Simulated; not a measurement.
Structure optimisation: ytterbium, hcp

Theory: DFT, LDA (PW92), plane waves (420 eV) with PAW, scalar-relativistic. (PAW data from PBE, frozen cores regenerated.)

k-point mesh 9×9×5, Fermi-Dirac smearing 0.1 eV, no spin polarisation. Cell and atoms relax.

Starting structure:

```
CELL_PARAMETERS angstrom
3.87932 0.00000 0.00000
-1.93966 3.35959 0.00000
0.00000 0.00000 6.33494
ATOMIC_POSITIONS crystal
Yb 0.33333 0.66667 0.25000
Yb 0.66667 0.33333 0.75000
```

What cell does the relaxation end in?

P6_3/mmc with a = 3.460 Å, c = 5.679 Å (c/a = 1.641); 29.44 Å³ per atom against 41.28 at the start (-28.7 %).

How much energy does the relaxation gain?

212.4 meV per atom.

Run time: the run behind this (2 atoms in its input) took 21 s of wall time on 2 threads (processor not recorded). The program was a development build.
